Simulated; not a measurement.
The elements of this relaxed trial crystal are hidden behind letters.

```
lattice vectors (Å)
   2.9637    0.0000    0.0000
   0.0000    2.9637    0.0000
   0.0000    0.0000    8.4370
fractional positions
X 0.5000 0.5000 0.0000
Z 0.0000 0.0000 0.7577
Z 0.0000 0.0000 0.2423
Z 0.5000 0.5000 0.5000
Q 0.0000 0.0000 0.0000
Q 0.5000 0.5000 0.2659
Q 0.0000 0.0000 0.5000
Q 0.5000 0.5000 0.7341
```

The calculation used DFT PBE, scalar-relativistic, plane waves, PAW. Plane waves to 420 eV, a 12×12×6 mesh through Γ for the 8-atom cell and 0.10 eV Gaussian smearing; no spin polarisation.

* Space group: P4/mmm (No. 123)
* Conventional cell: a = 2.964 Å, c = 8.437 Å
* Volume per atom: 9.26 Å³
* Density: 4.22 g/cm³
* Formation energy: −0.06 eV/atom
* Gap on the 12×12×6 mesh of the 8-atom cell: 0 eV (a metal)

Energies are uncorrected and count from the elements' standard states at the same level.

Question: X is a d-block element of period 4, Z is a p-block element of period 3 and Q is a p-block element of period 2. Which elements are they?

Answer: X = Ti, Z = Si, Q = N, so the formula is TiSi3N4. Density times volume gives a mean mass of 4.22 × 9.26/1.6605 = 23.5 u per atom, and this set has 23.5 u. Ti has 4 N at 2.10 Å, 2 N at 2.24 Å and 8 Si at 2.93 Å; Si on a site of symmetry 4mm has 6 N at 2.04–2.17 Å and 4 Ti at 2.93 Å; N on a site of symmetry 4/mmm is surrounded by 2 Si at 2.04 Å and 4 Ti at 2.10 Å; 3 more sites not described. Other sets within the hints have nearly the same mass, so mass alone doesn't settle it; this one was computed.

A structure relaxed within its symmetry needn't be a true minimum. Another cell of TiSi3N4 relaxed alike, in Pmmm, lies 49 meV/atom lower, so this cell isn't the stable form at this level.

Wall time of the runs with 8 atoms in the input, where recorded: PBE single point, 11 s; PBE cell relaxation (3 runs), 67 to 81 s each. They ran on one thread of Intel Xeon Gold 6455B (Sapphire Rapids). Launch command: `dft run input.yaml --threads 1 --pin off --max-ram 2560MiB --backend cpu --events-out ev --progress --plain --runs-dir out`. The times give a sense of scale, and aren't a controlled comparison. The hosts were shared, and the program was a development build.
